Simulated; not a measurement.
## TiI$_{2}$: eigenvalues along the path

```xyz
3
Lattice="3.8529 0.0000 0.0000 -1.9264 3.3367 0.0000 0.0000 0.0000 7.8257" Properties=species:S:1:pos:R:3 pbc="T T T"
Ti    0.0000    0.0000    0.0000
I     0.0000    2.2245    1.7609
I     1.9264    1.1122    6.0649
```

Atom numbers follow the list: Ti1, I2, I3.

The cell was built from the CdI2 type and relaxed in the same program, and has space group P-3m1; it needn't be a known or the stable phase.

Spin–orbit coupling is left out, though it moves levels of the heavy atoms by tenths of an eV or more.

The calculation used DFT, PBE, all-electron LAPW, scalar-relativistic.

Numerical set-up: a Γ-centred 12×12×7 k mesh, Fermi–Dirac smearing of 0.05 eV, basis error target 1 meV/atom, no spin polarisation.

Path points, in fractions of the reciprocal vectors: Γ (0.000, 0.000, 0.000), M (0.500, 0.000, 0.000), K (0.333, 0.333, 0.000), A (0.000, 0.000, 0.500), L (0.500, 0.000, 0.500), H (0.333, 0.333, 0.500). Levels in eV from the Fermi level; bands 23 to 36, counted from the lowest band of the run. The gap is zero.

```
# k(1/Å) point b23 b24 b25 b26 b27 b28 b29 b30 b31 b32 b33 b34 b35 b36
0.000 Γ -14.97 -14.42 -6.24 -3.44 -3.34 -3.34 -2.10 -2.10 -0.30 -0.12 -0.12 1.41 1.41 2.38
0.118 - -14.94 -14.40 -6.20 -3.66 -3.35 -3.23 -2.38 -2.18 -0.28 -0.09 -0.06 1.31 1.39 2.55
0.235 - -14.85 -14.35 -6.08 -4.00 -3.37 -3.21 -3.03 -2.39 -0.30 0.01 0.10 1.17 1.37 2.98
0.353 - -14.72 -14.27 -5.90 -4.41 -3.80 -3.42 -3.29 -2.65 -0.40 0.16 0.26 1.14 1.37 3.43
0.471 - -14.54 -14.18 -5.68 -4.87 -4.49 -3.48 -3.44 -2.89 -0.53 0.34 0.40 1.26 1.40 3.77
0.588 - -14.36 -14.08 -5.61 -5.28 -4.91 -3.64 -3.55 -3.10 -0.66 0.51 0.54 1.45 1.47 3.68
0.706 - -14.18 -13.99 -5.99 -5.51 -4.84 -3.85 -3.63 -3.24 -0.77 0.59 0.72 1.53 1.61 3.30
0.824 - -14.04 -13.95 -6.30 -5.70 -4.57 -4.06 -3.68 -3.33 -0.83 0.64 0.85 1.57 1.67 3.16
0.942 M -13.96 -13.96 -6.42 -5.77 -4.33 -4.28 -3.70 -3.36 -0.86 0.66 0.89 1.58 1.67 3.15
1.009 - -13.96 -13.96 -6.40 -5.76 -4.33 -4.28 -3.73 -3.44 -0.80 0.66 0.89 1.54 1.67 3.18
1.077 - -13.95 -13.95 -6.36 -5.73 -4.33 -4.27 -3.83 -3.66 -0.66 0.65 0.86 1.43 1.66 3.26
1.145 - -13.94 -13.93 -6.29 -5.68 -4.32 -4.28 -3.98 -3.94 -0.47 0.63 0.82 1.31 1.65 3.33
1.213 - -13.92 -13.91 -6.19 -5.62 -4.40 -4.31 -4.16 -4.14 -0.28 0.62 0.76 1.21 1.63 3.35
1.281 - -13.90 -13.89 -6.06 -5.54 -4.69 -4.36 -4.30 -4.17 -0.08 0.59 0.69 1.16 1.58 3.30
1.349 - -13.89 -13.87 -5.92 -5.46 -4.99 -4.54 -4.28 -4.17 0.10 0.56 0.61 1.17 1.51 3.23
1.417 - -13.87 -13.86 -5.76 -5.39 -5.24 -4.68 -4.25 -4.18 0.28 0.51 0.52 1.22 1.42 3.17
1.485 K -13.86 -13.86 -5.67 -5.37 -5.37 -4.73 -4.21 -4.21 0.43 0.45 0.45 1.31 1.31 3.15
1.621 - -13.91 -13.87 -5.82 -5.44 -5.05 -4.57 -4.35 -4.10 0.27 0.32 0.68 1.12 1.56 3.24
1.757 - -14.03 -13.91 -5.81 -5.45 -4.70 -4.50 -4.24 -3.92 0.11 0.20 0.78 1.02 1.77 3.51
1.893 - -14.21 -14.00 -5.59 -5.29 -4.88 -4.13 -3.90 -3.66 -0.05 0.11 0.78 0.97 1.79 3.96
2.029 - -14.43 -14.11 -5.55 -4.98 -4.73 -3.77 -3.61 -3.30 -0.16 0.05 0.64 1.02 1.60 4.12
2.165 - -14.64 -14.23 -5.80 -4.56 -4.07 -3.52 -3.36 -2.91 -0.22 0.01 0.41 1.15 1.34 3.67
2.301 - -14.81 -14.33 -6.03 -4.11 -3.42 -3.22 -3.22 -2.52 -0.25 -0.02 0.17 1.20 1.29 3.13
2.436 - -14.93 -14.40 -6.19 -3.70 -3.35 -3.22 -2.46 -2.22 -0.27 -0.09 -0.03 1.29 1.38 2.61
2.572 Γ -14.97 -14.42 -6.24 -3.44 -3.34 -3.34 -2.10 -2.10 -0.30 -0.12 -0.12 1.41 1.41 2.38
2.622 - -14.96 -14.42 -6.23 -3.47 -3.34 -3.34 -2.10 -2.10 -0.29 -0.12 -0.12 1.41 1.41 2.41
2.673 - -14.96 -14.43 -6.20 -3.55 -3.34 -3.34 -2.10 -2.10 -0.26 -0.12 -0.12 1.41 1.41 2.51
2.723 - -14.95 -14.44 -6.15 -3.67 -3.33 -3.33 -2.11 -2.11 -0.22 -0.12 -0.12 1.42 1.42 2.68
2.773 - -14.95 -14.45 -6.08 -3.81 -3.33 -3.33 -2.11 -2.11 -0.17 -0.12 -0.12 1.43 1.43 2.90
2.823 - -14.94 -14.46 -6.00 -3.96 -3.33 -3.33 -2.12 -2.12 -0.14 -0.12 -0.12 1.43 1.43 3.17
2.873 - -14.93 -14.47 -5.93 -4.08 -3.33 -3.33 -2.12 -2.12 -0.12 -0.12 -0.11 1.44 1.44 3.46
2.924 - -14.93 -14.47 -5.88 -4.17 -3.33 -3.33 -2.12 -2.12 -0.12 -0.12 -0.09 1.44 1.44 3.54
2.974 A -14.92 -14.48 -5.86 -4.20 -3.33 -3.33 -2.12 -2.12 -0.12 -0.12 -0.08 1.44 1.44 3.55
3.091 - -14.89 -14.46 -5.83 -4.25 -3.37 -3.34 -2.40 -2.21 -0.14 -0.06 0.01 1.31 1.42 3.81
3.209 - -14.81 -14.40 -5.73 -4.41 -3.47 -3.36 -3.02 -2.41 -0.22 0.10 0.20 1.07 1.38 4.34
3.327 - -14.68 -14.32 -5.58 -4.67 -3.76 -3.59 -3.41 -2.66 -0.36 0.27 0.36 0.97 1.36 4.39
3.445 - -14.51 -14.22 -5.45 -5.02 -4.38 -3.72 -3.48 -2.89 -0.53 0.41 0.48 1.07 1.38 3.90
3.562 - -14.33 -14.11 -5.61 -5.36 -4.65 -3.83 -3.57 -3.08 -0.68 0.51 0.60 1.30 1.42 3.39
3.680 - -14.16 -14.02 -6.01 -5.62 -4.55 -3.93 -3.65 -3.21 -0.81 0.59 0.73 1.47 1.58 2.95
3.798 - -14.03 -13.96 -6.32 -5.81 -4.39 -4.01 -3.71 -3.29 -0.88 0.64 0.84 1.50 1.86 2.67
3.915 L -13.98 -13.95 -6.43 -5.88 -4.32 -4.04 -3.74 -3.31 -0.91 0.66 0.89 1.51 1.99 2.62
3.983 - -13.97 -13.95 -6.41 -5.87 -4.32 -4.05 -3.77 -3.39 -0.86 0.66 0.88 1.48 1.99 2.67
4.051 - -13.96 -13.94 -6.37 -5.84 -4.32 -4.05 -3.87 -3.60 -0.73 0.65 0.85 1.39 1.97 2.82
4.119 - -13.95 -13.93 -6.29 -5.79 -4.33 -4.07 -4.02 -3.87 -0.56 0.63 0.81 1.31 1.94 3.05
4.187 - -13.92 -13.91 -6.19 -5.72 -4.45 -4.23 -4.07 -4.06 -0.37 0.60 0.75 1.25 1.89 3.30
4.255 - -13.90 -13.89 -6.06 -5.64 -4.71 -4.43 -4.11 -4.08 -0.18 0.56 0.68 1.25 1.82 3.55
4.323 - -13.88 -13.88 -5.91 -5.55 -5.01 -4.62 -4.10 -4.09 0.01 0.49 0.59 1.30 1.73 3.76
4.391 - -13.87 -13.86 -5.74 -5.47 -5.28 -4.77 -4.10 -4.09 0.19 0.42 0.50 1.39 1.63 3.94
4.459 H -13.86 -13.86 -5.61 -5.44 -5.44 -4.83 -4.09 -4.09 0.34 0.34 0.43 1.51 1.51 4.07
4.595 - -13.90 -13.87 -5.82 -5.52 -5.08 -4.64 -4.15 -4.06 0.19 0.23 0.67 1.28 1.73 3.90
4.731 - -14.01 -13.93 -5.83 -5.54 -4.65 -4.28 -4.26 -3.99 0.07 0.10 0.79 1.13 1.77 3.89
4.867 - -14.18 -14.03 -5.63 -5.41 -4.56 -4.09 -3.93 -3.81 -0.03 0.00 0.78 1.08 1.59 4.11
5.002 - -14.39 -14.15 -5.42 -5.14 -4.52 -3.77 -3.75 -3.39 -0.08 -0.06 0.73 1.07 1.32 4.40
5.138 - -14.60 -14.27 -5.50 -4.79 -4.00 -3.63 -3.50 -2.95 -0.12 -0.03 0.56 1.09 1.17 4.69
5.274 - -14.77 -14.38 -5.68 -4.47 -3.50 -3.42 -3.19 -2.54 -0.12 -0.03 0.32 1.06 1.31 4.57
5.410 - -14.89 -14.45 -5.82 -4.27 -3.38 -3.34 -2.47 -2.24 -0.11 -0.09 0.05 1.27 1.41 3.89
5.546 A -14.92 -14.48 -5.86 -4.20 -3.33 -3.33 -2.12 -2.12 -0.12 -0.12 -0.08 1.44 1.44 3.55
```

Run time: the run behind this (3 atoms in its input) needed 1.7 min of wall time on one thread (processor not recorded). The program was a development build.
